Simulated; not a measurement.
All numbers below come from an electronic-structure code, DFT PBE, scalar-relativistic, plane waves, PAW. All cells share a 420 eV cutoff and Γ-centred k meshes spaced at most about 0.3 Å⁻¹ (2π included). No spin polarisation.

Each guess is relaxed in cell and atoms at zero pressure, on a coarse mesh first where it starts far from rest and then on a converged one. The steps can't lower the symmetry of the start, but it can rise. Energies are static (0 K, no zero-point motion).

Two unrelaxed guesses for AlCuC₄N₄:

Guess 1. (collinear spin from parallel moments)

```
CELL_PARAMETERS angstrom
5.83066 0.00000 0.00000
0.00000 5.83066 0.00000
0.00000 0.00000 5.83066
ATOMIC_POSITIONS crystal
Al 0.50000 0.50000 0.50000
Cu 0.00000 0.00000 0.00000
C 0.18982 0.18982 0.18982
C 0.18982 0.81018 0.81018
C 0.81018 0.18982 0.81018
C 0.81018 0.81018 0.18982
N 0.30567 0.30567 0.30567
N 0.30567 0.69433 0.69433
N 0.69433 0.30567 0.69433
N 0.69433 0.69433 0.30567
```

Guess 2. (collinear spin from parallel moments)

```
CELL_PARAMETERS angstrom
5.83412 0.00000 0.00000
0.00000 5.83412 0.00000
0.00000 0.00000 5.83412
ATOMIC_POSITIONS crystal
Al 0.00000 0.00000 0.00000
Cu 0.50000 0.50000 0.50000
C 0.18555 0.18555 0.18555
C 0.18555 0.81445 0.81445
C 0.81445 0.18555 0.81445
C 0.81445 0.81445 0.18555
N 0.30134 0.30134 0.30134
N 0.30134 0.69866 0.69866
N 0.69866 0.30134 0.69866
N 0.69866 0.69866 0.30134
```

Problem. Where do they end, and which end is lower?

Solution. Guess 1 ends lower, by 164 meV/atom. Guess 1: P-43m at 19.8 Å³/atom → P-43m at 18.6 Å³/atom; Guess 2: P-43m at 19.9 Å³/atom → P-43m at 20.2 Å³/atom. The shortest distance is 1.17 Å (C–N) in the end of guess 1 and 1.16 Å (C–N) in the end of guess 2. End of guess 1. Conventional cell: a = 5.704 Å. Around Al lie 4 N at 1.84 Å; around Cu lie 4 C at 1.92 Å; around C lie 1 N at 1.17 Å and 1 Cu at 1.92 Å; N is surrounded by 1 C at 1.17 Å and 1 Al at 1.84 Å. End of guess 2. Conventional cell: a = 5.864 Å. Al is surrounded by 4 C at 1.97 Å; around Cu lie 4 N at 1.94 Å; C is surrounded by 1 N at 1.16 Å and 1 Al at 1.97 Å; N is surrounded by 1 C at 1.16 Å and 1 Cu at 1.94 Å.

Ends held by symmetry can be saddle points. Even the lowest of the cells shown lies +0.06 eV/atom against the elements. Some candidate types were left out of the draw beforehand, so a known form may be missing.
